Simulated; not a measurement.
# Structure search for NbAlF₃

The calculation used DFT PBE, scalar-relativistic, plane waves, PAW. All cells share a 420 eV cutoff and Γ-centred k meshes spaced at most about 0.3 Å⁻¹ (about 0.25 or finer for metals, 2π included). No spin polarisation.

Energies over the elements count from the elements' standard structures at the same level (F₂ as a molecule), with no fitted energy shifts.

All energies are static (0 K, no zero-point motion). The comparison covers the computed candidates alone. No dispersion correction is applied, so the spacing and binding between layers, chains or molecules are poorly described (R-3, P-31m), and this can change margins and order among such cells. A magnetic state wasn't ruled out in cells without spin, among them R-3, P-31m, Cmcm.

Invented guesses were relaxed alike, and ends that match in structure were merged. ΔE counts from the first row. Coordination counts F atoms around Al and Nb (those within 1.25 times the shortest such distance or 1.15 times the sum of covalent radii, 1.27 where that leaves under three; a plus sign parts nearer from farther groups; the shortest distance is added where it exceeds 1.18 times the sum of covalent radii). The ends were matched against large subsets of the Crystallography Open Database and the Materials Project, so a missing match doesn't prove that a structure is unreported.

```json
{"#": "1", "reached from": "a cell proposed by chemical analogy", "type and space group": "R-3 (No. 148)", "atoms": "10", "Å³/atom": "14.1", "coordination": "Nb 6, Al 3", "ΔE (meV/atom)": "0", "gap on mesh (eV)": "0.00", "in databases": "no match"}
{"#": "2", "reached from": "a cell proposed by chemical analogy", "type and space group": "P-31m (No. 162)", "atoms": "10", "Å³/atom": "21.1", "coordination": "Nb 6+6 from 4.7 Å, Al 6", "ΔE (meV/atom)": "22", "gap on mesh (eV)": "0.00", "in databases": "no match"}
{"#": "3", "reached from": "a cell proposed by chemical analogy", "type and space group": "Cmcm (No. 63)", "atoms": "10", "Å³/atom": "13.3", "coordination": "Nb 6, Al 2", "ΔE (meV/atom)": "152", "gap on mesh (eV)": "0.00", "in databases": "no match"}
```

The lowest: Space group R-3 (No. 148), trigonal, a = 4.669 Å, c = 22.376 Å. Around Al lie 3 F at 2.02 Å; around Nb lie 6 F at 2.21–2.22 Å and 3 Nb at 2.70 Å; around F lie 1 Al at 2.02 Å and 2 Nb at 2.21–2.22 Å. Its energy over the elements is −1.99 eV/atom. It lies below the elements, which doesn't yet make it stable against other compounds or structures. An observed structure of this formula, if there is one, may be missing.

```
Al Nb F
1.0
     2.33453    1.34784    7.45866
    -2.33453    1.34784    7.45866
     0.00000   -2.69568    7.45866
Al Nb F
2 2 6
Direct
  0.12985 0.12985 0.12985
  0.87014 0.87014 0.87014
  0.33292 0.33292 0.33292
  0.66708 0.66708 0.66708
  0.38828 0.07415 0.74531
  0.07415 0.74531 0.38828
  0.74531 0.38828 0.07415
  0.61172 0.92585 0.25469
  0.92585 0.25469 0.61172
  0.25469 0.61172 0.92585
```

The second: Space group P-31m (No. 162), trigonal, a = 4.707 Å, c = 11.019 Å. Around Al lie 6 F at 1.81 Å; Nb has 3 Nb at 2.72 Å; around F lie 2 Al at 1.81 Å. Counting F atoms around Al and Nb, the first has Nb 6, Al 3 and the second has Nb 6+6 from 4.7 Å, Al 6. Cells relaxed within their symmetry can be saddle points.

```
Al Nb F
1.0
     4.70724    0.00000    0.00000
    -2.35362    4.07659    0.00000
     0.00000    0.00000   11.01852
Al Nb F
2 2 6
Direct
  0.66667 0.33333 0.00000
  0.33333 0.66667 0.00000
  0.33333 0.66667 0.50000
  0.66667 0.33333 0.50000
  0.63496 0.63496 0.09161
  0.00000 0.63496 0.90839
  0.36504 0.00000 0.09161
  0.36504 0.36504 0.90839
  0.00000 0.36504 0.09161
  0.63496 0.00000 0.90839
```

Some candidate types were left out of the draw beforehand, so a known form may be missing.
